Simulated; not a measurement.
Two free-standing sheets computed with an electronic-structure code: MgI2 (1T monolayer, relaxed with r2SCAN, a = 4.189 Å); SnI2 (2H monolayer, relaxed with r2SCAN, a = 4.375 Å). These are one-electron levels of isolated sheets against the vacuum level; interface dipoles and quasiparticle corrections are left out. Simulated, non-magnetic, generated structures, which need not be known phases.

```
    level  MgI2 valence top (eV)  MgI2 conduction bottom (eV)  SnI2 valence top (eV)  SnI2 conduction bottom (eV)
      PBE                  -6.45                        -2.78                  -6.03                        -3.96
   r2SCAN                  -6.79                        -2.49                  -6.25                        -4.01
    HSE06                  -7.12                        -2.49                  -6.54                        -3.89
HSE06+SOC                  -6.73                        -2.48                  -6.33                        -3.88
     PBE0                  -7.48                        -2.14                  -6.87                        -3.57
```

**Question.** Work out the band offsets of the pair with HSE06+SOC.

**Answer.** Valence offset: -6.33 − (-6.73) = 0.40 eV, with SnI2 on top. Conduction offset: |-2.48 − (-3.88)| = 1.40 eV, with SnI2 lower.

**Question.** Which type of alignment is that, and where do carriers collect?

**Answer.** Type I: both edges of SnI2 lie inside the gap of MgI2, so electrons and holes collect in SnI2. All levels in the table give this type.

**Question.** What is the lattice mismatch?

**Answer.** (4.375 − 4.189)/4.189 = +4.4 %, so a stack forms a moiré pattern or strains both layers.

**Question.** Do the edges of MgI2 straddle the water redox levels at pH 0, −4.44 and −5.67 eV?

**Answer.** The conduction bottom, -2.48 eV, lies 1.96 eV above H⁺/H₂, and the valence top, -6.73 eV, 1.06 eV below O₂/H₂O: yes, before overpotentials and solvation.

Only the levels marked +SOC include spin-orbit coupling.

Where an edge lies off the special points, it is a point of the mesh or the k point where a search put PBE's edge or least direct gap, reused for the other functionals, whose own edges may lie a little apart; PBE's own value is read along its path and can be a few hundredths of an eV high.

The meshes of the hybrids are coarse, so their gaps aren't converged to the digits shown.

Time and hardware: 7 of the runs behind this (inputs of 3 atoms) took 10 s to 1.9 min of wall time each (median 19 s), on 2 threads of AMD EPYC 7R13 (Zen 3), plus one NVIDIA H100 GPU for 5 of the runs. For example: PBE band structure, 10 s on 2 threads; PBE relaxation, 16 s on one NVIDIA H100 GPU, with 2 threads; r2SCAN relaxation, 16 s on one NVIDIA H100 GPU, with 2 threads; r2SCAN single point, 19 s on 2 threads; PBE0 single point, 36 s on one NVIDIA H100 GPU, with 2 threads; HSE06 single point, 42 s on one NVIDIA H100 GPU, with 2 threads. The times give a sense of scale, and aren't a controlled comparison. The hosts were shared, so the times are rough. The program was a development build.
